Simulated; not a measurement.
## BaAu₃ in the AuCu3-type structure

The computed numbers are results of PBE, scalar-relativistic (no spin polarisation) in a plane-wave PAW code at 420 eV, 8×8×8 k-mesh, Gaussian smearing of 0.05 eV. The datasets are the program's generated set soft_2.

```xyz
4
Lattice="4.6567 0.0000 0.0000 0.0000 4.6567 0.0000 0.0000 0.0000 4.6567" Properties=species:S:1:pos:R:3 pbc="T T T"
Ba    0.0000    0.0000    0.0000
Au    0.0000    2.3283    2.3283
Au    2.3283    2.3283    0.0000
Au    2.3283    0.0000    2.3283
```

The cell came from substitution into a structure type; no database entry of this phase was matched, which doesn't show that none exists.

The geometry was relaxed with PBE and stays fixed; the gap of the first row includes a band path, the others are on their meshes. A negative pressure means that the level wants a smaller cell.

| level | k-mesh | gap (eV) | P (GPa) | rough cost (core-min) |
| --- | --- | --- | --- | --- |
| PBE | 8×8×8 | metal | 0.0 | – |

Problem. What do the gap and the pressure become under PBE with spin–orbit coupling (8×8×8)?

Solution. Gap zero (metallic), pressure -0.7 GPa; cost about 120 core-seconds.

Problem. And under r²SCAN (8×8×8, 500 eV): gap, pressure?

Solution. Gap zero (metallic), pressure -1.0 GPa; cost roughly 40 core-seconds.

Problem. Give the gap and the pressure for PBEsol (8×8×8).

Solution. Gap zero (metallic), pressure -4.4 GPa; cost about 14 core-seconds.

Problem. Give the gap and the pressure for LDA (8×8×8).

Solution. Gap zero (metallic), pressure -6.7 GPa; cost of the order of 14 core-seconds.

**Why the levels differ.**

To first order a pressure P at this geometry moves the equilibrium volume by ΔV/V ≈ P/B0, with B0 = 47 GPa from PBE's equation of state: PBE with spin–orbit coupling −0.71/46.9 = −1.5 %, about 24.9 Å³/atom; r²SCAN −1.05/46.9 = −2.2 %, about 24.7 Å³/atom; PBEsol −4.42/46.9 = −9.4 %, about 22.9 Å³/atom (from 25.24). These are estimates, not relaxations, and those over 6 % overshoot where the cell shrinks, since it stiffens.

The pressures rise from LDA over PBEsol to PBE. The gradient terms favour an uneven density and so weaken the binding; PBEsol's are smaller than PBE's, and LDA has none.

Pressures are a third of the stress tensor's trace; costs are rough, on shared cores (Arm Neoverse V1).
